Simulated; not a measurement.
The calculation used an electronic-structure code, DFT PBE, scalar-relativistic, plane waves, PAW, and for the lanthanide a 4f-in-core norm-conserving potential. Settings: cutoff 660 eV, Γ-centred meshes spaced at most about 0.3 Å⁻¹, and about 0.25 Å⁻¹ or finer for metals (2π included), Gaussian smearing. No spin polarisation.

Each guess is relaxed in cell and atoms at zero pressure, on a coarse mesh first where it starts far from rest and then on a converged one. The steps can't lower the symmetry of the start, but it can rise. Energies are static (0 K, no zero-point motion).

Two unrelaxed guesses for LiPrP3:

A.

```yaml
crystal:
  lattice:
    - [4.19579, 0.00000, 0.00000]
    - [-2.09789, 3.63366, 0.00000]
    - [0.00000, 0.00000, 7.25479]
  atoms:
    - { symbol: Li, position: [0.66667, 0.33333, 0.00000] }
    - { symbol: Pr, position: [0.00000, 0.00000, 0.00000] }
    - { symbol: P, position: [0.33333, 0.66667, 0.50000] }
    - { symbol: P, position: [0.00000, 0.00000, 0.70319] }
    - { symbol: P, position: [0.00000, 0.00000, 0.29681] }
```

B.

```yaml
crystal:
  lattice:
    - [4.85824, 0.00000, 0.00000]
    - [-2.42912, 4.20736, 0.00000]
    - [0.00000, 0.00000, 5.69085]
  atoms:
    - { symbol: Li, position: [0.00000, 0.00000, 0.50000] }
    - { symbol: Pr, position: [0.66667, 0.33333, 0.00000] }
    - { symbol: P, position: [0.21015, 0.78985, 0.00000] }
    - { symbol: P, position: [0.21015, 0.42030, 0.00000] }
    - { symbol: P, position: [0.57970, 0.78985, 0.00000] }
```

**Question.** Do they relax into the same structure? If not, which is lower?

**Answer.** No. B ends lower, by 1.24 eV/atom. A: P-6m2 at 22.1 Å³/atom → P-6m2 at 26.0 Å³/atom; B: P-6m2 at 23.3 Å³/atom → P-6m2 at 22.2 Å³/atom. Counting P atoms around Li and Pr (those within 1.25 times the shortest such distance or 1.15 times the sum of covalent radii, 1.27 where that leaves under three; a plus sign parts nearer from farther groups; the shortest distance is added where it exceeds 1.18 times the sum of covalent radii), the end of A has Li 6+6 from 3.7 Å, Pr 2 and the end of B has Li 6 from 2.8 Å, Pr 6. The end of A holds P–P pairs (shortest 2.11 Å); the end of B holds P–P units of three or more atoms (shortest 2.30 Å). End of A. Conventional cell: a = 4.467 Å, c = 7.521 Å. Li is surrounded by 3 Pr at 2.58 Å; Pr has 3 Li at 2.58 Å and 2 P at 2.70 Å; P on a site of symmetry -6m2 has 6 P at 2.79 Å; 1 more site not described. End of B. Conventional cell: a = 5.716 Å, c = 3.929 Å. Li is surrounded by 6 P at 2.78 Å; around Pr lie 6 P at 2.88 Å; P is surrounded by 2 P at 2.30 Å, 2 Li at 2.78 Å and 2 Pr at 2.88 Å.

Ends held by symmetry can be saddle points. In P-6m2 at 22.2 Å³/atom, P-6m2 at 26.0 Å³/atom an odd number of valence electrons (the lanthanide is held trivalent, its 4f shell in the core) allows no gap without spin; another valence of the lanthanide, a larger cell or a magnetic state could open one.

The lanthanide is trivalent by construction, without f bands, f moments or other valences.
